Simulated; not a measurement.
Input

```yaml
crystal:
  lattice:
    - [3.1429655099, 0.0, 0.0]
    - [-1.5714827549, 2.7218879748, 0.0]
    - [0.0, 0.0, 10.2242293087]
  atoms:
    - { symbol: Mg, position: [0.0, 1.0, 1.0] }
    - { symbol: Mg, position: [0.0, 0.0, 0.5] }
    - { symbol: Mg, position: [0.3333333333, 0.6666666667, 0.25] }
    - { symbol: Mg, position: [0.6666666667, 0.3333333333, 0.75] }
hamiltonian:
  xc: rpbe
  pseudopotentials:
    kind: paw
    paw:
      Mg: "pseudopotentials/Mg.paw"
basis:
  ecutwfc: 420
  fft_grid_basis: typed
kpoints:
  mp_grid: { grid: [13, 13, 4], shift: [0, 0, 0] }
magnetization:
  spin_polarized: false
scf:
  occupations: { method: fermi_dirac, width: 0.1 }
  lower_state_search: "off"
output:
  stress: true
```

Output

```
Engine: dft, aarch64-unknown-linux-gnu
Pseudopotentials: kind: paw
Pseudopotential: Mg, paw, valence charge 10, recommended cutoff 420 eV (normal) 
Functional definition: RPBE
  parameter kappa = 0.804
  parameter beta = 0.06672455060314922
  exchange = rpbe_x(kappa = kappa, mu = beta*pi^2/3)
  correlation = pbe_c(beta = beta)
Crystal: 4 atoms, lattice volume = 87.466 Å³
Basis set: ecut = 420 eV, 1679 PW (Γ)
Bands: 24, of which v1, the nominal top of the filled ones, is band 20 counted from 1 (19 counted from 0)
Symmetry: 24 space group operations
Space group: P63/mmc (ITA 194), of the structure as read, at distance tolerance 4.4e-5 Å
k-points: 63 of 676
Non-local potential: Mg, projectors of the file, l = 0: 3, l = 1: 2, l = 2: 1
PAW form: soft (Blöchl's): semilocal exchange-correlation on the pseudo side does not see the compensation charge
PAW frozen core: Mg, regenerated for the run's functional, and the local potential with it (the file was generated under x = pbe(κ = 0.804, μ = 0.2195149727645171), c = pbe(β = 0.06672455060314922))
PAW one-centre angular grid: Mg, 110 points (default); XC on 64 Gauss nodes
Initial density: superposition of atomic densities (neutral atoms: chi_scale 0, normalization atom), corrected by the library's trained network
Initial wavefunctions: pseudopotential atomic-orbital guess
Functional: x = rpbe, c = pbe(β = 0.06672455060314922)
SCF iter   1: F=—  HF=-7706.405384 eV  |F-HF|=—  |Δ(HF+E_count)|=         —  Δρ=2.60e-3  dr2=2.73e-3  ethr=1.77e-3  ⟨swp⟩=5.5  Hψ=6790  notcnv=0
SCF iter   2: F=—  HF=-7706.404024 eV  |F-HF|=—  |Δ(HF+E_count)|=   1.36e-3  Δρ=1.20e-3  dr2=9.44e-4  ethr=6.81e-6  ⟨swp⟩=2.0  Hψ=3072  notcnv=0
SCF iter   3: F=—  HF=-7706.404154 eV  |F-HF|=—  |Δ(HF+E_count)|=   1.30e-4  Δρ=4.63e-4  dr2=2.23e-4  ethr=2.36e-6  ⟨swp⟩=2.0  Hψ=2720  notcnv=0
SCF iter   4: F=—  HF=-7706.404179 eV  |F-HF|=—  |Δ(HF+E_count)|=   2.55e-5  Δρ=5.71e-5  dr2=1.94e-6  ethr=5.56e-7  ⟨swp⟩=1.3  Hψ=1561  notcnv=0
SCF iter   5: F=—  HF=-7706.404178 eV  |F-HF|=—  |Δ(HF+E_count)|=   1.77e-6  Δρ=8.90e-6  dr2=6.98e-8  ethr=4.85e-9  ⟨swp⟩=2.0  Hψ=2466  notcnv=0
SCF iter   6: F=-7706.404178 eV  HF=-7706.404178 eV  |F-HF|=2.55e-9  |Δ(HF+E_count)|=   1.52e-8  Δρ=2.45e-6  dr2=5.35e-9  ethr=1.75e-10  ⟨swp⟩=2.0  Hψ=5710  notcnv=0
SCF 1 converged in 6 iterations: F = -7706.404178 eV  dr2 = 5.35e-9
SCF converged after 6 iterations
Free energy (F): -7706.404178 eV
Harris-Foulkes:  -7706.404178 eV  (|F-HF|=2.55e-9)
Internal energy: -7706.337620 eV  (E = F + TS)
E sigma→0 (E₀):  -7706.370899 eV
Entropy (-TS):   -0.066558 eV (-16.639 meV/atom)
Fermi energy:    6.219246 eV
--- Per-component energies (eV) ---
  E_band       = -1408.130765
  E_kinetic    = 300.019324
  E_local      = -6404.852280  (includes V_loc(G=0)·N_el)
  E_nonlocal   = 382.437120
  E_hartree    = 2284.859712
  E_xc         = -114.677621
  E_vxc        = -147.406386  (∫ρ·V_xc dr)
  E_paw        = -1179.494073  (= ΣΔE_a)
  E_vpaw       = -108.046563  (= ΣTr[D̂ρ^β])
  E_aug_tail   = -0.000018  (compensation charges beyond the density's cutoff)
  E_ewald      = -2974.527614
  E_core_change = -0.102168  (= ΣΔE_core)
  E_smearing   = -0.066558  (= −TS)
  E_closure    = -0.000000  (closes the sum)
  Σ components = -7706.404178   (vs F -7706.404178, Δ=0.00e0)
--- Stress (GPa, compression-positive) ---
        3.460532      -0.000000       0.000000
       -0.000000       3.460532       0.000000
        0.000000       0.000000       3.344766
  P = ⅓ Tr σ = 3.4219 GPa (34.219 kbar)
```

Time and hardware: the RPBE equation of state behind this (4 atoms in its input) took 2.1 s of wall time on 2 threads (processor not recorded). The program was a development build.
